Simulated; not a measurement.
## Relaxing iron (dhcp)

Method: DFT, LDA (PW92), plane waves (420 eV) with PAW, scalar-relativistic. The PAW files were generated under PBE, with cores re-solved for the functional.

k-point mesh 14×14×4, Fermi-Dirac smearing 0.05 eV, starting moments 2.50 ×2, -2.50 ×2 μB. Cell and atoms relax.

Starting structure:

```yaml
crystal:
  lattice:
    - [2.5537576109, 0.0, 0.0]
    - [-1.2768788055, 2.2116189662, 0.0]
    - [0.0, 0.0, 8.3405723573]
  atoms:
    - { symbol: Fe, position: [0.0, 0.0, 0.0], spin: 2.5 }
    - { symbol: Fe, position: [0.0, 0.0, 0.5], spin: 2.5 }
    - { symbol: Fe, position: [0.3333333333, 0.6666666667, 0.25], spin: -2.5 }
    - { symbol: Fe, position: [0.6666666667, 0.3333333333, 0.75], spin: -2.5 }
hamiltonian:
  xc: lda
  pseudopotentials:
    kind: paw
    paw:
      Fe: "pseudopotentials/Fe.paw"
basis:
  ecutwfc: 420
  fft_grid_basis: typed
kpoints:
  mp_grid: { grid: [14, 14, 4], shift: [0, 0, 0] }
magnetization:
  spin_polarized: true
scf:
  occupations: { method: fermi_dirac, width: 0.05 }
relax:
  max_steps: 60
  f_tol: 0.01
  cell: {}
```

Task: What cell does the relaxation end in?

Result: P6_3/mmc with a = 2.396 Å, c = 7.713 Å (c/a = 3.219); 9.59 Å³ per atom against 11.78 at the start (-18.6 %).

Task: How much energy does the relaxation gain?

Result: 336.6 meV per atom.

Path of the relaxation (the plane waves are chosen anew near the end, which can shift the energy a little):

| step | E − E(final) (meV/atom) | V (Å³/atom) | P (GPa) | max force (eV/Å) |
| --- | --- | --- | --- | --- |
| 0 | 336.61 | 11.777 | -35.76 | 0.000 |
| 1 | 60.00 | 10.365 | -21.61 | 0.000 |
| 2 | 7.28 | 9.322 | 10.54 | 0.000 |
| 3 | -0.90 | 9.641 | -1.73 | 0.000 |
| 4 | -1.30 | 9.589 | 0.11 | 0.000 |
| 5 | -1.30 | 9.592 | 0.00 | 0.000 |
| 6 | 0.00 | 9.592 | -0.17 | 0.000 |
| 7 | -0.01 | 9.587 | 0.00 | 0.000 |
| 8 | 0.00 | 9.587 | 0.00 | 0.000 |

Task: Which magnetic state does it end in?

Result: non-magnetic.

Cost: the run behind this (4 atoms in its input) took 2.1 min on 2 threads of Intel Xeon Platinum 8375C (Ice Lake). The host was shared, and the program was a development build.
